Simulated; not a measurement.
The calculation used DFT PBE, scalar-relativistic, plane waves, PAW, and for the lanthanide a 4f-in-core norm-conserving potential. All cells share a 770 eV cutoff and Γ-centred k meshes spaced about 0.3 Å⁻¹ or finer (0.25 for metals, 2π included). No spin polarisation in the final relaxations.

All energies are static (0 K, no zero-point motion). All come from trial cells, and lower structures may exist.

Question: Which of these relaxed structures of Er4Br is the lowest in energy?
A.

```
CELL_PARAMETERS angstrom
-3.68932 3.68932 2.80557
3.68932 -3.68932 2.80557
3.68932 3.68932 -2.80557
ATOMIC_POSITIONS crystal
Er 0.63836 0.16176 0.80012
Er 0.83824 0.63836 0.47659
Er 0.36164 0.83824 0.19988
Er 0.16176 0.36164 0.52341
Br 0.00000 0.00000 0.00000
```

B.

```
CELL_PARAMETERS angstrom
-2.80630 2.80630 4.68533
2.80630 -2.80630 4.68533
2.80630 2.80630 -4.68533
ATOMIC_POSITIONS crystal
Er 0.50000 0.00000 0.50000
Er 0.00000 0.50000 0.50000
Er 0.20475 0.20475 0.00000
Er 0.79525 0.79525 0.00000
Br 0.50000 0.50000 0.00000
```

C.

```
CELL_PARAMETERS angstrom
3.98362 -5.29170 0.00000
3.98362 5.29170 0.00000
0.00000 0.00000 3.54374
ATOMIC_POSITIONS crystal
Er 0.76963 0.23037 0.50000
Er 0.20474 0.20474 0.00000
Er 0.79526 0.79526 0.00000
Er 0.23037 0.76963 0.50000
Br 0.50000 0.50000 0.50000
```

Answer: C. It has space group Cmmm (No. 65); the next, B, with space group I4/mmm (No. 139), lies 68 meV/atom higher. Counting Er atoms around Br (those within 1.25 times the shortest such distance or 1.15 times the sum of covalent radii, 1.27 where that leaves under three), the lowest and the next both have Br 6.

Cells relaxed within their symmetry can be saddle points. Some candidate types were left out of the draw beforehand, so a known form may be missing.

The lanthanide is trivalent by construction, without f bands, f moments or other valences.

Run times: 6 of the runs behind this (PBE cell relaxation; inputs of 5 atoms) took 1.9 to 5.8 min of wall time each (median 3.9 min), on one thread of Intel Xeon Platinum 8259CL (Skylake/Cascade Lake). Launch command: `dft run input.yaml --threads 1 --pin off --max-ram 2816MiB --backend cpu --events-out ev --progress --plain --runs-dir out`. The hosts were shared, and the program was a development build.
